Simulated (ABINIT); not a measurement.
Wanted: the native input for an ABINIT 10.8.3 (patched build) run.

| Property | Result |
| --- | --- |
| Task | single point |
| Functional | r2SCAN |
| Potentials or basis | JTH PAW PBE v2.0 |
| Cutoff | 490 eV |
| k mesh | 6 × 6 × 6 |
| Occupations | fermi-dirac, width 0.05 eV |
| Spin | no spin polarisation |
| Fine-grid cutoff | 979.61 eV |

The system is Te2Br.

```
CELL_PARAMETERS angstrom
0.00000 3.67089 3.67089
3.67089 0.00000 3.67089
3.67089 3.67089 0.00000
ATOMIC_POSITIONS crystal
Te 0.25000 0.25000 0.25000
Te 0.75000 0.75000 0.75000
Br 0.00000 0.00000 0.00000
```

The cell was built by a generator and needn't be a form met in nature.

The cell isn't the ideal one: cell taken from the last step of an earlier PBE relaxation by this program, which needn't have reached its minimum.

One way to write it, as run:

run.abi

```
# Pseudopotentials
pp_dirpath "./"
pseudos "Te.GGA_PBE-JTH.xml, Br.GGA_PBE-JTH.xml"

# Structure
acell 9.8103593896 9.8103593896 9.8103593896
rprim
     0.0000000000     0.7071067812     0.7071067812
     0.7071067812     0.0000000000     0.7071067812
     0.7071067812     0.7071067812     0.0000000000
ntypat 2
znucl 52 35
natom 3
typat 1 1 2
xred
     0.2500000000     0.2500000000     0.2500000000
     0.7500000000     0.7500000000     0.7500000000
     0.0000000000     0.0000000000     0.0000000000
chkprim 0
chksymtnons 0
tolsym 1.0e-6

# Plane-wave basis
ecut 18.0
pawecutdg 36.0

# k points
kptopt 1
ngkpt 6 6 6
nshiftk 1
shiftk 0.0 0.0 0.0

# Exchange and correlation
ixc -497498
usekden 1
pawxcdev 0

# Bands and occupations
nband 14
occopt 3
tsmear 0.05 eV

# SCF cycle
nstep 100
tolvrs 1.0e-7

# Output
iomode 3
prtwf 0
prtden 0
prteig 0
prtebands 0
enunit 2
```

Potentials or basis: JTH PAW PBE v2.0.

The run is started by

```console
$ abinit run.abi > log 2>&1
```

Results of the run:

```yaml
Pressure: 0.0 GPa
Band_gap_on_the_k_mesh: none (metal or under the smearing width)
Valence_electrons_inside_the_program's_atomic_spheres: Te 2.94; Br 4.88
```

Caveat: the PAW data sets were made with another functional, which shifts forces and pressure a little; an odd number of electrons without spin polarisation forces a metal; a magnetic or distorted state may lie lower.

It took 68 s on 1 thread of Arm Neoverse V1 (shared host), peak memory 0.18 GiB.
